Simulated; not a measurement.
LiH, KH, RbH, CsH: one prototype (honeycomb monolayer), with Li, K, Rb, Cs on the same site. Each was relaxed with r2SCAN, and the gaps are read on those cells (d direct, i indirect). All cells are spin-unpolarised, without nuclear motion, and some may be hypothetical.

```csv
compound,a (Å),"gap, PBE (eV)","gap, HSE06 (eV)"
LiH,3.088,3.48 i (K → Γ),4.49 i (K → Γ)
RbH,4.769,2.86 i (K → Γ),3.61 i (K → Γ)
CsH,5.088,2.56 i (K → Γ),3.32 i (K → Γ)
```

(1) Fill in the row for KH.

Answers

(1)
```
compound  a (Å)   gap, PBE (eV)  gap, HSE06 (eV)
      KH  4.477  3.00 i (K → Γ)   3.78 i (K → Γ)
```
K has 3 H at 2.59 Å; H has 3 K at 2.59 Å.

Spin-orbit coupling is left out.

The meshes of the hybrids are coarse, so their gaps aren't converged to the digits shown.

Time and hardware: 13 timed runs behind this (inputs of 2 atoms) took 2.1 to 47 s of wall time each (median 7.3 s), on 2 threads of AMD EPYC 7R13 (Zen 3), plus one NVIDIA H100 GPU for 10 of the runs. The hosts were shared, and the program was a development build.
